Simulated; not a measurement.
NbIr₃: single run

Launch command:

```bash
dft run input.yaml --threads 1 --pin off --max-ram 2560MiB --backend cpu --events-out ev --progress --plain --runs-dir out
```

The input file (plane waves):

```yaml
crystal:
  lattice:
    - [3.938617, 0.0, 0.0]
    - [0.0, 3.938617, 0.0]
    - [0.0, 0.0, 3.938617]
  atoms:
    - { symbol: Ir, position: [0.0, 0.5, 0.5] }
    - { symbol: Ir, position: [0.5, 0.0, 0.5] }
    - { symbol: Ir, position: [0.5, 0.5, 0.0] }
    - { symbol: Nb, position: [0.0, 0.0, 0.0] }
  symmetry: { tolerance: 0.0003 }
kpoints:
  mp_grid: { grid: [5, 5, 5], shift: [0, 0, 0] }
magnetization:
  spin_polarized: false
scf:
  occupations: { method: gaussian, width: 0.05 }
  initial_density: { chi_scale: 0.1 }
hamiltonian:
  pseudopotentials: { kind: paw }
  xc: pbe
  hubbard: { sites: [{ species: Nb, l: d, u_eff: 1.0 }], double_counting: amf }
basis:
  ecutwfc: 420
output:
  forces: true
  stress: true
  eigenvalues: true
  write_density: true
  write_potential: true
  elf: true
  volumetric_format: npy
```

Origin of the cell: a known structure type with other elements, at an estimated volume, so it need not be a known compound.

Output (shortened):

```
Ir: projections on atomic orbitals take those of the free atom [Kr 4d10 4f14] 5s2 5p6 5d7 6s2, of charge +0.00 (hamiltonian.pseudopotentials.projection_atoms); the dataset's partial waves lea […]
Nb: projections on atomic orbitals take those of the free atom [Ar 3d10] 4s2 4p6 4d4 5s1, of charge +0.00 (hamiltonian.pseudopotentials.projection_atoms); the dataset's partial waves leave at […]
Pseudopotentials: kind: paw
Pseudopotential: Ir, paw, valence charge 17, recommended cutoff 420 eV (normal), Ir.paw
Pseudopotential: Nb, paw, valence charge 13, recommended cutoff 420 eV (normal), Nb.paw
Functional definition: PBE
  exchange = pbe_x(kappa = kappa, mu = beta*pi^2/3)
  correlation = pbe_c(beta = beta)
Crystal: 4 atoms, lattice volume = 61.099 Å³
Basis set: ecut = 420 eV, 1213 PW (Γ), exchange–correlation on 54×54×54 points (8 copies of the dense FFT grid, shifted against one another)
Bands: 39, of which v1, the nominal top of the filled ones, is band 32 counted from 1 (31 counted from 0)
Symmetry: 48 space group operations
[… 6 lines left out …]
Initial density: superposition of atomic densities (chi_scale 0.1, normalization cell, long waves kept (reshape's long-wave potential 0.00 eV rms))
Functional: x = pbe(κ = 0.804, μ = 0.219515), c = pbe(β = 0.066725)
SCF iter   1: F=—  HF=-40361.422855 eV  Δρ=7.04e-2  dr2=2.37e0
SCF iter   2: F=—  HF=-40360.820386 eV  Δρ=3.61e-2  dr2=6.03e-1  defer=13
SCF iter   3: F=—  HF=-40360.646440 eV  Δρ=7.59e-3  dr2=4.23e-2  defer=13
SCF iter   4: F=—  HF=-40360.643128 eV  Δρ=3.10e-3  dr2=6.00e-3  defer=13
SCF iter   5: F=—  HF=-40360.642540 eV  Δρ=8.31e-4  dr2=4.30e-4  defer=13
SCF iter   6: F=—  HF=-40360.642472 eV  Δρ=1.37e-4  dr2=1.54e-5  defer=13
SCF iter   7: F=—  HF=-40360.642465 eV  Δρ=2.10e-5  dr2=2.89e-7  defer=13
SCF iter   8: F=-40360.642465 eV  HF=-40360.642465 eV  Δρ=2.97e-6  dr2=3.71e-9
SCF 1 converged in 8 iterations: F = -40360.642465 eV  dr2 = 3.71e-9
SCF converged after 8 iterations
Free energy (F): -40360.642465 eV
Harris-Foulkes:  -40360.642465 eV  (|F-HF|=4.37e-10)
Internal energy: -40360.639054 eV  (E = F + TS)
E sigma→0 (E₀):  -40360.640759 eV
Entropy (-TS):   -0.003412 eV (-0.853 meV/atom)
Fermi energy:    23.151060 eV
--- Per-component energies (eV) ---
  E_band       = -379.443453
  E_kinetic    = 2259.839792
  E_local      = -4143.682766  (includes V_loc(G=0)·N_el)
  E_nonlocal   = 334.514408
  E_hartree    = 1542.743204
  E_xc         = -979.871274
  E_vxc        = -1113.756896  (∫ρ·V_xc dr)
  E_hubbard    = -0.009080  (on-site DFT+U / exact-exchange correction)
  E_vhub       = -0.018161  (the Hubbard potential's part of the band-sum identity)
  E_paw        = -30742.400822  (= ΣΔE_a)
  E_vpaw       = -801.827975  (= ΣTr[D̂ρ^β])
  E_aug_tail   = 0.000192  (compensation charges beyond the density's cutoff)
  E_ewald      = -8631.772707
  E_smearing   = -0.003412  (= −TS)
  Σ components = -40360.642465   (vs F -40360.642465, Δ=0.00e0)
DFT+U double counting: amf (around mean field; hamiltonian.hubbard.double_counting)
--- Forces (eV/Å), atoms counted from 1 ---
  atom   1  Ir     0.000000     0.000000     0.000000
  atom   2  Ir     0.000000    -0.000000     0.000000
  atom   3  Ir     0.000000    -0.000000     0.000000
  atom   4  Nb    -0.000000     0.000000     0.000000
  max |Σ_I F_I| component: 0.0 eV/Å
--- Stress (GPa, compression-positive) ---
       -3.781782       0.000000       0.000000
        0.000000      -3.781782       0.000000
        0.000000       0.000000      -3.781782
  P = ⅓ Tr σ = -3.7818 GPa (-37.818 kbar)
Occupation matrices written to <dir>
```

Caveats: no moments, though an odd count or open d shells may carry them; no spin-orbit coupling, though heavy elements are present; the k mesh is coarse if the cell is a metal.

It ran for 3 s on 1 thread of Intel(R) Xeon(R) Platinum 8488C (Sapphire Rapids), on a shared host, peak memory 0.41 GiB, from the program's own first density.
